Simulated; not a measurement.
Theory: DFT PBE, scalar-relativistic, plane waves, PAW. All cells share a 420 eV cutoff and Γ-centred k meshes spaced at most about 0.3 Å⁻¹ (2π included). No spin polarisation.

These are static total energies at zero pressure.

Two forms of Al5GaP6 were relaxed alike.

A.

```yaml
crystal:
  lattice:
    - [3.88616, 0.00000, 0.00000]
    - [-1.94308, 3.36551, 0.00000]
    - [0.00000, 0.00000, 19.15660]
  atoms:
    - { symbol: Al, position: [0.66667, 0.33333, 0.16628] }
    - { symbol: Al, position: [0.66667, 0.33333, 0.49993] }
    - { symbol: Al, position: [0.66667, 0.33333, 0.83319] }
    - { symbol: Al, position: [0.33333, 0.66667, 0.99979] }
    - { symbol: Al, position: [0.33333, 0.66667, 0.66658] }
    - { symbol: Ga, position: [0.33333, 0.66667, 0.33352] }
    - { symbol: P, position: [0.66667, 0.33333, 0.29117] }
    - { symbol: P, position: [0.66667, 0.33333, 0.62485] }
    - { symbol: P, position: [0.66667, 0.33333, 0.95805] }
    - { symbol: P, position: [0.33333, 0.66667, 0.12466] }
    - { symbol: P, position: [0.33333, 0.66667, 0.45852] }
    - { symbol: P, position: [0.33333, 0.66667, 0.79146] }
```

B.

```yaml
crystal:
  lattice:
    - [3.89448, 0.00000, 0.00000]
    - [0.00000, 3.89448, 0.00000]
    - [0.00000, 0.00000, 16.51820]
  atoms:
    - { symbol: Al, position: [0.50000, 0.50000, 0.83335] }
    - { symbol: Al, position: [0.00000, 0.00000, 0.66669] }
    - { symbol: Al, position: [0.50000, 0.50000, 0.50000] }
    - { symbol: Al, position: [0.00000, 0.00000, 0.33331] }
    - { symbol: Al, position: [0.50000, 0.50000, 0.16665] }
    - { symbol: Ga, position: [0.00000, 0.00000, 0.00000] }
    - { symbol: P, position: [0.50000, 0.00000, 0.75004] }
    - { symbol: P, position: [0.00000, 0.50000, 0.58334] }
    - { symbol: P, position: [0.50000, 0.00000, 0.41666] }
    - { symbol: P, position: [0.00000, 0.50000, 0.24996] }
    - { symbol: P, position: [0.50000, 0.00000, 0.08369] }
    - { symbol: P, position: [0.00000, 0.50000, 0.91631] }
```

Question: Which would you expect to be lower, and how large is the difference?

Answer: B is lower, by 4 meV/atom. A has Al and Ga ordered on wurtzite sites, space group P3m1 (No. 156), 20.9 Å³/atom and a gap of 1.71 eV on its mesh; B has Al and Ga ordered on zinc blende sites, space group P-4m2 (No. 115), 20.9 Å³/atom and a gap of 1.62 eV. Counting P atoms around Al and Ga (those within 1.25 times the shortest such distance or 1.15 times the sum of covalent radii), A and B both have Al 4, Ga 4. Both come from invented guesses.

Kohn–Sham gaps at this level usually fall short of measured ones. Cells relaxed within their symmetry can be saddle points.

The small preference for B fits the known zinc blende ground states of AlP and GaP. Both forms keep every cation tetrahedrally bonded to P, and their volumes per atom agree, so the 4 meV/atom has to come from beyond the first shell. Zinc blende staggers all neighbouring tetrahedra, whereas wurtzite eclipses those along its axis. The electrostatic gain from eclipsing grows with ionicity and is probably too weak in these fairly covalent phosphides to offset the less favourable bond arrangement. Size mismatch should matter little, since Al and Ga have nearly equal tetrahedral radii.

The narrower gap of B probably reflects the low X-derived conduction valley of zinc blende AlP, which wurtzite stacking alters, though the different Ga layering may also contribute. Because stacking and the orientation of the Ga planes change together, neither difference can be assigned purely to polytype. Nor does the ordering of these two forms show that either would resist cation disorder or separation into AlP and GaP.
